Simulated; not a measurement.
Level of theory: DFT PBE, scalar-relativistic, plane waves, PAW, and for the lanthanide a 4f-in-core norm-conserving potential. Settings: cutoff 690 eV, Γ-centred meshes spaced at most about 0.3 Å⁻¹ (2π included), Gaussian smearing. No spin polarisation.

Each guess is relaxed in cell and atoms at zero pressure, on a coarse mesh first where it starts far from rest and then on a converged one. The steps can't lower the symmetry of the start, but it can rise. Energies are static (0 K, no zero-point motion).

Two unrelaxed guesses for CsTbF4:

Guess 1.

```yaml
crystal:
  lattice:
    - [4.05518, 0.00000, 0.00000]
    - [0.00000, 4.05518, 0.00000]
    - [0.00000, 0.00000, 6.78408]
  atoms:
    - { symbol: Cs, position: [0.00000, 0.00000, 0.00000] }
    - { symbol: Tb, position: [0.50000, 0.50000, 0.50000] }
    - { symbol: F, position: [0.00000, 0.00000, 0.59845] }
    - { symbol: F, position: [0.50000, 0.50000, 0.09857] }
    - { symbol: F, position: [0.50000, 0.50000, 0.90143] }
    - { symbol: F, position: [0.00000, 0.00000, 0.40155] }
```

Guess 2.

```yaml
crystal:
  lattice:
    - [0.00000, 4.06571, 4.06571]
    - [4.06571, 0.00000, 4.06571]
    - [4.06571, 4.06571, 0.00000]
  atoms:
    - { symbol: Cs, position: [0.25000, 0.25000, 0.25000] }
    - { symbol: Tb, position: [0.00000, 0.00000, 0.00000] }
    - { symbol: F, position: [0.62485, 0.12546, 0.62485] }
    - { symbol: F, position: [0.62485, 0.62485, 0.12546] }
    - { symbol: F, position: [0.62485, 0.62485, 0.62485] }
    - { symbol: F, position: [0.12546, 0.62485, 0.62485] }
```

Question: Which guess leads to the lower structure, and by how much?

Answer: Guess 1 ends lower, by 1.15 eV/atom. Guess 1: P4/mmm at 18.6 Å³/atom → P4/mmm at 16.6 Å³/atom; Guess 2: F-43m at 22.4 Å³/atom → F-43m at 14.4 Å³/atom. Counting F atoms around Cs and Tb (those within 1.25 times the shortest such distance or 1.15 times the sum of covalent radii, 1.27 where that leaves under three; a plus sign parts nearer from farther groups), the end of guess 1 has Cs 10, Tb 2+8 and the end of guess 2 has Cs 12, Tb 12. End of guess 1. Conventional cell: a = 3.542 Å, c = 7.957 Å. Around Cs lie 2 F at 2.89 Å, 8 F at 3.11 Å and 4 Cs at 3.54 Å; Tb is surrounded by 2 F at 2.13 Å and 8 F at 2.73 Å; F on its first site has 1 F at 2.18 Å, 4 F at 2.71 Å, 4 Tb at 2.73 Å and 1 Cs at 2.89 Å; 1 more site not described. End of guess 2. Conventional cell: a = 7.017 Å. Around Cs lie 12 F at 2.91 Å and 4 Tb at 3.04 Å; Tb is surrounded by 12 F at 2.91 Å and 4 Cs at 3.04 Å; F has 6 F at 2.45–2.51 Å, 3 Tb at 2.91 Å and 3 Cs at 2.91 Å.

Ends held by symmetry can be saddle points. Neither end is the lowest form computed: that has Cs and Tb ordered on rutile sites, space group Cmmm (No. 65) and lies 0.48 eV/atom below the better end.

Some candidate types were left out of the draw beforehand, so a known form may be missing.

The lanthanide is trivalent by construction, without f bands, f moments or other valences.
